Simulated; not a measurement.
Elements on the sites of an ideal bcc lattice, at a guessed lattice constant:

```yaml
crystal:
  lattice:
    - [6.42800, 0.00000, 0.00000]
    - [0.00000, 6.42800, 0.00000]
    - [0.00000, 0.00000, 6.42800]
  atoms:
    - { symbol: Zn, position: [0.00000, 0.00000, 0.00000] }
    - { symbol: Zn, position: [0.50000, 0.00000, 0.00000] }
    - { symbol: Zn, position: [0.00000, 0.50000, 0.00000] }
    - { symbol: Zn, position: [0.25000, 0.25000, 0.25000] }
    - { symbol: Zn, position: [0.50000, 0.50000, 0.00000] }
    - { symbol: Zn, position: [0.25000, 0.75000, 0.25000] }
    - { symbol: Zn, position: [0.75000, 0.25000, 0.75000] }
    - { symbol: Zn, position: [0.25000, 0.75000, 0.75000] }
    - { symbol: Au, position: [0.00000, 0.00000, 0.50000] }
    - { symbol: Au, position: [0.50000, 0.00000, 0.50000] }
    - { symbol: Au, position: [0.75000, 0.25000, 0.25000] }
    - { symbol: Au, position: [0.00000, 0.50000, 0.50000] }
    - { symbol: Au, position: [0.25000, 0.25000, 0.75000] }
    - { symbol: Au, position: [0.50000, 0.50000, 0.50000] }
    - { symbol: Au, position: [0.75000, 0.75000, 0.25000] }
    - { symbol: Au, position: [0.75000, 0.75000, 0.75000] }
```

Cell and atoms were relaxed without symmetry on coarser meshes and computed once more. All numbers below come from an electronic-structure code, DFT PBE, scalar-relativistic, plane waves, PAW.

Plane waves to 420 eV, a k mesh through Γ of 5×5×5 on the computed 16-atom cell and Gaussian smearing (0.10 eV); no spin polarisation.

The relaxation ran on 2×2×2 (shifted) and then 4×3×3 k points with a smearing of 0.1 eV, from sites shaken by 0.02 Å.

Task: What does the relaxation give?

Result: A volume of 16.45 Å³/atom and no gap on the mesh. It lies 0.16 eV/atom below the elements' standard states (static lattices, no corrections for gases). The atoms leave their sites by 0.47 Å (root mean square) and 0.72 Å at most, and the cell stretches by up to 13.1 % at fixed volume, so the lattice hasn't survived.

```
Zn Au
1.0
     5.56823   -0.00008    0.00013
     0.00007    6.92865    0.32576
    -0.00009    0.33136    6.83651
Zn Au
8 8
Direct
  0.01108 0.95927 0.95183
  0.48824 0.95927 0.95183
  0.00460 0.54412 0.04922
  0.24968 0.20837 0.23585
  0.49471 0.54412 0.04923
  0.24966 0.79933 0.29569
  0.74965 0.29419 0.76595
  0.24965 0.69227 0.70225
  0.00099 0.03307 0.54614
  0.49833 0.03307 0.54616
  0.74966 0.21570 0.16274
  0.00097 0.46537 0.45292
  0.24966 0.29631 0.84085
  0.49834 0.46538 0.45293
  0.74966 0.79846 0.25457
  0.74965 0.70087 0.74129
```

The final mesh leaves forces up to 0.07 eV/Å and stresses up to 1.2 GPa: the relaxation ran on a coarser mesh, so the cell's shape, its bonds and its energy belong partly to that mesh.

Spin-orbit coupling is left out, which matters for the bands of heavy elements.

Cost: 2 runs of about 21 core-minutes in all (earlier runs that led there not counted), on Arm Neoverse V1 (shared hosts).